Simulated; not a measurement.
input.yaml

```yaml
crystal:
  lattice:
    - [3.4997387354, 0.0, 0.0]
    - [-1.7498693677, 3.0308626515, 0.0]
    - [0.0, 0.0, 5.6044491307]
  atoms:
    - { symbol: Tb, position: [0.3333333333, 0.6666666667, 0.25], spin: 5.935 }
    - { symbol: Tb, position: [0.6666666667, 0.3333333333, 0.75], spin: 5.935 }
hamiltonian:
  xc: pbe
  pseudopotentials:
    kind: paw
    paw:
      Tb: "pseudopotentials/Tb.paw"
basis:
  ecutwfc: 420
  fft_grid_basis: typed
kpoints:
  mp_grid: { grid: [13, 13, 7], shift: [0, 0, 0] }
magnetization:
  spin_polarized: true
scf:
  occupations: { method: fermi_dirac, width: 0.05 }
output:
  stress: true
```

Output

```
Warning: where this run starts from atoms, the 4f shell of Tb (site 0, from 0) starts with a moment of 5.55 μB, by Hund's first rule and in the place of the 5.94 μB that the deck gives it, the electrons of either spin spread evenly over its orbitals. The first iterations hold it so, then one of them chooses the order of the orbitals in the run's own bands; that SCF has its whole band count from the start. From atoms the spins of two such shells start parallel, and a state with them opposed can lie lower; the other sense is tried behind the close alone, where the run goes by scf.lower_state_search: standard or full and nothing bars that. To start from spheres of the given moment, with no order chosen, type scf.initial_density.shell_occupations: []
Warning: where this run starts from atoms, the 4f shell of Tb (site 1, from 0) starts with a moment of 5.55 μB, by Hund's first rule and in the place of the 5.94 μB that the deck gives it, the electrons of either spin spread evenly over its orbitals. The first iterations hold it so, then one of them chooses the order of the orbitals in the run's own bands; that SCF has its whole band count from the start. From atoms the spins of two such shells start parallel, and a state with them opposed can lie lower; the other sense is tried behind the close alone, where the run goes by scf.lower_state_search: standard or full and nothing bars that. To start from spheres of the given moment, with no order chosen, type scf.initial_density.shell_occupations: []
Engine: dft, aarch64-unknown-linux-gnu
Pseudopotentials: kind: paw
Pseudopotential: Tb, paw, valence charge 19, recommended cutoff 420 eV (normal) 
Functional definition: PBE
  parameter kappa = 0.804
  parameter beta = 0.06672455060314922
  exchange = pbe_x(kappa = kappa, mu = beta*pi^2/3)
  correlation = pbe_c(beta = beta)
Crystal: 2 atoms, lattice volume = 59.448 Å³
Basis set: ecut = 420 eV, 1117 PW (Γ)
Bands: 30, of which v1, the nominal top of the filled ones, is band 19 counted from 1 (18 counted from 0)
Symmetry: 24 space group operations
Space group: P63/mmc (ITA 194), of the structure as read, at distance tolerance 3.9e-5 Å
Magnetic group: BNS 194.263 (UNI 1493), of the structure as read, at distance tolerance 3.9e-5 Å
k-points: 84 of 1183
Non-local potential: Tb, projectors of the file, l = 0: 3, l = 1: 2, l = 2: 2, l = 3: 3
PAW form: soft (Blöchl's): semilocal exchange-correlation on the pseudo side does not see the compensation charge
PAW one-centre angular grid: Tb, 590 points (default); XC on 64 Gauss nodes
Initial density: superposition of atomic densities (chi_scale 0.1, normalization cell)
Initial wavefunctions: pseudopotential atomic-orbital guess
Functional: x = pbe(κ = 0.804, μ = 0.2195149727645171), c = pbe(β = 0.06672455060314922)
SCF iter   1: F=—  HF=-19890.125078 eV  |F-HF|=—  |Δ(HF+E_count)|=         —  Δρ=3.81e-2 (↑5.74e-3 ↓3.81e-2)  dr2=8.36e-1  dr2_m=1.79e-1  M=11.425 μB ∫|m|=11.432 μB  β_m=0.30  ethr=3.10e-3  ⟨swp⟩=5.5  Hψ=19565  notcnv=0  defer=28
spin=Collinear: Kerker preconditioning applied to the charge; magnetization (m = ρ↑ − ρ↓) channel mixes plain (no charge-response kernel on spin).
SCF iter   2: F=—  HF=-19888.981249 eV  |F-HF|=—  |Δ(HF+E_count)|=    1.14e0  Δρ=2.87e-2 (↑5.40e-3 ↓2.87e-2)  dr2=3.80e-1  dr2_m=1.40e-1  M=11.476 μB ∫|m|=11.482 μB  β_m=0.62  ethr=2.20e-3  ⟨swp⟩=3.1  Hψ=10150  notcnv=0  defer=8
SCF iter   3: F=—  HF=-19888.990559 eV  |F-HF|=—  |Δ(HF+E_count)|=   9.31e-3  Δρ=1.95e-2 (↑7.29e-3 ↓1.95e-2)  dr2=3.76e-1  dr2_m=2.19e-2  M=11.676 μB ∫|m|=11.687 μB  β_m=0.55  ethr=1.00e-3  ⟨swp⟩=3.4  Hψ=10697  notcnv=0  defer=8
SCF iter   4: F=—  HF=-19887.339631 eV  |F-HF|=—  |Δ(HF+E_count)|=    1.65e0  Δρ=3.88e-3 (↑2.30e-3 ↓3.88e-3)  dr2=1.46e-2  dr2_m=3.04e-3  M=11.796 μB ∫|m|=11.803 μB  β_m=0.77  ethr=9.90e-4  ⟨swp⟩=3.2  Hψ=11997  notcnv=0  defer=8
SCF iter   5: F=—  HF=-19887.165410 eV  |F-HF|=—  |Δ(HF+E_count)|=   1.74e-1  Δρ=1.32e-3 (↑1.32e-3 ↓1.29e-3)  dr2=7.35e-4  dr2_m=7.25e-4  M=11.899 μB ∫|m|=11.902 μB  β_m=0.89  ethr=3.84e-5  ⟨swp⟩=2.9  Hψ=11668  notcnv=0  defer=17
...
SCF iter  11: F=—  HF=-19887.350862 eV  |F-HF|=—  |Δ(HF+E_count)|=   3.41e-4  Δρ=2.56e-4 (↑2.90e-5 ↓2.56e-4)  dr2=3.92e-5  dr2_m=9.22e-6  M=11.951 μB ∫|m|=11.955 μB  β_m=0.93  ethr=9.65e-7  ⟨swp⟩=2.0  Hψ=9239  notcnv=0  defer=26
SCF iter  12: F=—  HF=-19887.350903 eV  |F-HF|=—  |Δ(HF+E_count)|=   4.14e-5  Δρ=6.48e-5 (↑1.26e-5 ↓6.48e-5)  dr2=2.44e-6  dr2_m=6.17e-7  M=11.951 μB ∫|m|=11.955 μB  β_m=0.96  ethr=1.03e-7  ⟨swp⟩=2.0  Hψ=8440  notcnv=0  defer=27
SCF iter  13: F=—  HF=-19887.643771 eV  |F-HF|=—  |Δ(HF+E_count)|=         —  Δρ=1.04e-2 (↑4.26e-4 ↓1.04e-2)  dr2=9.24e-3  dr2_m=1.50e-2  M=11.996 μB ∫|m|=11.997 μB  β_m=1.00  ethr=6.42e-9  ⟨swp⟩=2.3  Hψ=8602  notcnv=0  defer=27
Mixer restart at iter 13: flushing history
SCF iter  14: F=—  HF=-19887.266956 eV  |F-HF|=—  |Δ(HF+E_count)|=   3.77e-1  Δρ=1.21e-3 (↑6.25e-4 ↓1.21e-3)  dr2=5.65e-4  dr2_m=1.16e-4  M=12.031 μB ∫|m|=12.031 μB  β_m=0.96  ethr=1.32e-4  ⟨swp⟩=2.6  Hψ=8892  notcnv=0  defer=32
SCF iter  15: F=—  HF=-19887.268659 eV  |F-HF|=—  |Δ(HF+E_count)|=   1.70e-3  Δρ=8.60e-4 (↑7.04e-4 ↓8.60e-4)  dr2=6.49e-4  dr2_m=7.82e-5  M=12.062 μB ∫|m|=12.062 μB  β_m=0.96  ethr=1.49e-6  ⟨swp⟩=2.0  Hψ=10331  notcnv=0  defer=32
SCF iter  16: F=—  HF=-19887.269289 eV  |F-HF|=—  |Δ(HF+E_count)|=         —  Δρ=7.57e-4 (↑5.57e-4 ↓7.57e-4)  dr2=5.34e-4  dr2_m=4.97e-5  M=12.074 μB ∫|m|=12.074 μB  ethr=1.49e-6  ⟨swp⟩=2.0  Hψ=9842  notcnv=0  defer=33
Mixer restart at iter 16: flushing history
SCF iter  17: F=—  HF=-19887.350907 eV  |F-HF|=—  |Δ(HF+E_count)|=         —  Δρ=6.53e-6 (↑3.65e-6 ↓6.53e-6)  dr2=2.25e-8  dr2_m=7.08e-9  M=11.951 μB ∫|m|=11.954 μB  β_m=0.96  ethr=6.42e-9  ⟨swp⟩=7.6  Hψ=19538  notcnv=0  defer=27
SCF iter  18: F=—  HF=-19887.350907 eV  |F-HF|=—  |Δ(HF+E_count)|=   1.76e-8  Δρ=5.04e-6 (↑3.41e-6 ↓5.04e-6)  dr2=7.26e-9  dr2_m=8.42e-9  M=11.951 μB ∫|m|=11.954 μB  β_m=0.98  ethr=5.91e-11  ⟨swp⟩=2.0  Hψ=9679  notcnv=0  defer=27
SCF iter  19: F=—  HF=-19887.350907 eV  |F-HF|=—  |Δ(HF+E_count)|=   3.76e-8  Δρ=2.95e-6 (↑2.92e-6 ↓2.95e-6)  dr2=1.54e-9  dr2_m=4.28e-9  M=11.950 μB ∫|m|=11.954 μB  β_m=0.99  ethr=1.91e-11  ⟨swp⟩=2.0  Hψ=8709  notcnv=0  defer=27
SCF iter  20: F=—  HF=-19887.350907 eV  |F-HF|=—  |Δ(HF+E_count)|=   8.12e-9  Δρ=5.24e-6 (↑2.11e-6 ↓5.24e-6)  dr2=2.06e-8  dr2_m=2.91e-9  M=11.950 μB ∫|m|=11.954 μB  β_m=0.83  ethr=4.06e-12  ⟨swp⟩=2.7  Hψ=10332  notcnv=0  defer=27  recentre
SCF iter  21: F=—  HF=-19887.350907 eV  |F-HF|=—  |Δ(HF+E_count)|=   1.74e-8  Δρ=2.33e-6 (↑7.90e-7 ↓2.33e-6)  dr2=3.24e-9  dr2_m=9.16e-10  M=11.950 μB ∫|m|=11.954 μB  β_m=0.91  ethr=4.06e-12  ⟨swp⟩=3.4  Hψ=11118  notcnv=0  defer=27
SCF iter  22: F=-19887.350907 eV  HF=-19887.350907 eV  |F-HF|=3.51e-8  |Δ(HF+E_count)|=   6.54e-9  Δρ=9.60e-6 (↑1.31e-6 ↓9.60e-6)  dr2=3.93e-8  dr2_m=1.29e-8  M=11.950 μB ∫|m|=11.954 μB  ethr=4.06e-12  ⟨swp⟩=1.8  Hψ=16508  notcnv=0
SCF 1 converged in 22 iterations: F = -19887.350907 eV  dr2 = 3.93e-8
SCF converged after 22 iterations
Magnetization: 11.9500 μB (24.9750 up, 13.0250 down)
Absolute magnetization: 11.9537 μB (∫|ρ↑−ρ↓|, with the PAW one-centre terms)
Spin contamination: 0.1460 ħ² per cell (⟨S²⟩ above its minimum at these occupations)
Per-site moments (μB) at R_I (Å): [(5.917885995260508, 1.425077729784415), (5.917885995260506, 1.425077729784415)]
Free energy (F): -19887.350907 eV
Harris-Foulkes:  -19887.350907 eV  (|F-HF|=3.51e-8)
Internal energy: -19887.255889 eV  (E = F + TS)
E sigma→0 (E₀):  -19887.303398 eV
Entropy (-TS):   -0.095018 eV (-47.509 meV/atom)
Fermi energy:    13.435588 eV
--- Per-component energies (eV) ---
  E_band       = 6.985116
  E_kinetic    = 709.572306
  E_local      = -5479.930712  (includes V_loc(G=0)·N_el)
  E_nonlocal   = 1326.445994
  E_hartree    = 2212.862044
  E_xc         = -379.759815
  E_vxc        = -411.642570  (∫ρ·V_xc dr)
  E_paw        = -13430.038812  (= ΣΔE_a)
  E_vpaw       = -563.202274  (= ΣTr[D̂ρ^β])
  E_aug_tail   = -0.000010  (compensation charges beyond the density's cutoff)
  E_ewald      = -4846.406885
  E_smearing   = -0.095018  (= −TS)
  E_closure    = -0.000000  (closes the sum)
  Σ components = -19887.350907   (vs F -19887.350907, Δ=0.00e0)
--- Stress (GPa, compression-positive) ---
        2.370741       0.000000       0.000000
       -0.000000       2.370741      -0.000000
        0.000000      -0.000000       2.710806
  P = ⅓ Tr σ = 2.4841 GPa (24.841 kbar)
```

With an open f shell the SCF can settle in more than one state.

Timing: the PBE equation of state behind this (2 atoms in its input) took 56 s (wall time) on 4 threads (processor not recorded). The program was a development build.
